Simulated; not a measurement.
# EuSi in the CrB-type structure

Level of theory: DFT, PBE, scalar-relativistic, collinear spin; plane waves to 420 eV with PAW datasets, Γ-centred 8×8×8 mesh, 0.05 eV Gaussian smearing. The datasets are the program's generated set soft_2.

```
Eu Si
1.0
     2.27180   -5.51620    0.00000
     2.27180    5.51620    0.00000
     0.00000    0.00000    3.94672
Eu Si
2 2
Cartesian
  2.2718 -3.9595 0.9867
  2.2718 3.9595 2.9600
  2.2718 -0.7334 0.9867
  2.2718 0.7334 2.9600
```

The structure was built from a prototype; whether the compound forms in it isn't claimed.

Magnetic state: ferromagnetic, site spin moments Eu 6.75 μB.

The cell above was scaled in volume, and shape and atoms were relaxed at each volume within its symmetry. Energies are counted from the cell above.

Cell and atoms are those of this level's equilibrium.

```
V (Å³/atom)  ΔE (meV/atom)  P from the stress (GPa)
     23.369          13.68                     3.39
     23.740           7.02                     2.36
     24.235           1.69                     1.11
     24.730           0.00                    -0.01
     25.224           1.60                    -1.02
     25.719           6.14                    -1.92
     26.461          17.78                    -3.09
     27.203          34.36                    -4.06
```

Task: Do the energies and the pressures agree? Compare −ΔE/ΔV between neighbouring points (1 meV/Å³ = 0.1602 GPa) with the mean of their pressures.

Result: 
```json
{"interval (Å³/atom)": "23.37 to 23.74", "−ΔE/ΔV (GPa)": "2.9", "mean P (GPa)": "2.9"}
{"interval (Å³/atom)": "23.74 to 24.23", "−ΔE/ΔV (GPa)": "1.7", "mean P (GPa)": "1.7"}
{"interval (Å³/atom)": "24.23 to 24.73", "−ΔE/ΔV (GPa)": "0.5", "mean P (GPa)": "0.5"}
{"interval (Å³/atom)": "24.73 to 25.22", "−ΔE/ΔV (GPa)": "-0.5", "mean P (GPa)": "-0.5"}
{"interval (Å³/atom)": "25.22 to 25.72", "−ΔE/ΔV (GPa)": "-1.5", "mean P (GPa)": "-1.5"}
{"interval (Å³/atom)": "25.72 to 26.46", "−ΔE/ΔV (GPa)": "-2.5", "mean P (GPa)": "-2.5"}
{"interval (Å³/atom)": "26.46 to 27.20", "−ΔE/ΔV (GPa)": "-3.6", "mean P (GPa)": "-3.6"}
```
They differ by 0.01 GPa at most.

Task: What do the two routes give for V0, B0 and B0′?

Result: A third-order Birch–Murnaghan fit of the energies: V0 = 24.73 Å³/atom, B0 = 53 GPa, B0′ = 4.6. A polynomial of P in ln V, with B = −dP/d ln V at P = 0: V0 = 24.72 Å³/atom, B0 = 53 GPa, B0′ = 4.5.

B0·V0 = 53.1 GPa × 24.73 Å³ = 8.19 eV/atom sets the scale: near the minimum ΔE ≈ ½ B0 V0 x², with x = V/V0 − 1, and a pressure of 0.5 GPa squeezes the volume by about 1 %. At the ends of the curve: x = −5.5 % predicts 12.3 meV/atom and the run gives 13.7; x = +10.0 % predicts 41.1 meV/atom and the run gives 34.4. Compression costs more and expansion less than the parabola says, since the crystal stiffens as it shrinks; B0′ measures that.

Without a U the 4f levels of Eu lie too near the Fermi level, so their share of the states there, and what hangs on it, is overstated. No spin–orbit coupling, a notable omission for heavy elements. The run wasn't fully tested for a lower electronic state. Site moments are of spin, integrated over atomic spheres. The run is a metal.

Timing: 8 of the runs behind this (inputs of 4 atoms) needed 1.9 to 2.2 min of wall time each (median 2 min), on 2 threads of Arm Neoverse V1. Launch command: `dft run input.yaml --threads 2 --pin off --max-ram 2662MiB --backend cpu --events-out ev --progress --plain --runs-dir out`. The hosts were shared with other jobs. The program was a development build.
